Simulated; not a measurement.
Level of theory: DFT PBE, scalar-relativistic, plane waves, PAW. All cells share a 420 eV cutoff and Γ-centred k meshes spaced at most about 0.3 Å⁻¹ (about 0.25 or finer for metals, 2π included). No spin polarisation.

Each guess is relaxed in cell and atoms at zero pressure, on a coarse mesh first where it starts far from rest and then on a converged one. The steps can't lower the symmetry of the start, but it can rise. Energies are static (0 K, no zero-point motion).

Two unrelaxed guesses for TaGeMo3:

A.

```xyz
5
Lattice="4.4431 0.0000 0.0000 0.0000 4.4431 0.0000 0.0000 0.0000 4.4431" Properties=species:S:1:pos:R:3 pbc="T T T"
Ta    2.2215    2.2215    2.2215
Ge    0.0000    0.0000    0.0000
Mo    2.2215    0.0000    0.0000
Mo    0.0000    2.2215    0.0000
Mo    0.0000    0.0000    2.2215
```

B.

```xyz
5
Lattice="4.2071 0.0000 0.0000 0.0000 4.2071 0.0000 0.0000 0.0000 4.2071" Properties=species:S:1:pos:R:3 pbc="T T T"
Ta    0.0000    0.0000    0.0000
Ge    2.1036    2.1036    2.1036
Mo    2.1036    2.1036    0.0000
Mo    0.0000    2.1036    2.1036
Mo    2.1036    0.0000    2.1036
```

Question: Do they relax into the same structure? If not, which is lower?

Answer: Yes. Both fall into one structure. A: Pm-3m at 17.5 Å³/atom → Pm-3m (antiperovskite type) at 19.0 Å³/atom; B: Pm-3m at 14.9 Å³/atom → Pm-3m (antiperovskite type) at 19.0 Å³/atom. Conventional cell: a = 4.560 Å. Around Ta lie 12 Mo at 3.22 Å; Ge has 6 Mo at 2.28 Å; Mo is surrounded by 2 Ge at 2.28 Å, 4 Ta at 3.22 Å and 8 Mo at 3.22 Å.

```cif
data_structure
_symmetry_space_group_name_H-M 'Pm-3m'
_symmetry_Int_Tables_number 221
_cell_length_a 4.5601
_cell_length_b 4.5601
_cell_length_c 4.5601
_cell_angle_alpha 90.000
_cell_angle_beta 90.000
_cell_angle_gamma 90.000
_cell_volume 94.82
loop_
_atom_site_label
_atom_site_type_symbol
_atom_site_symmetry_multiplicity
_atom_site_Wyckoff_symbol
_atom_site_fract_x
_atom_site_fract_y
_atom_site_fract_z
_atom_site_occupancy
Ta1 Ta 1 b 0.50000 0.50000 0.50000 1
Ge1 Ge 1 a 0.00000 0.00000 0.00000 1
Mo1 Mo 3 d 0.50000 0.00000 0.00000 1
```

Ends held by symmetry can be saddle points. This end isn't the lowest form computed: that has space group P-6m2 (No. 187) and lies 0.69 eV/atom below it. Even the lowest of the cells shown lies +1.23 eV/atom against the elements. Spin–orbit coupling, which can matter for Ta, is left out. Some types were kept out of the candidates beforehand, so the set may lack a known form.
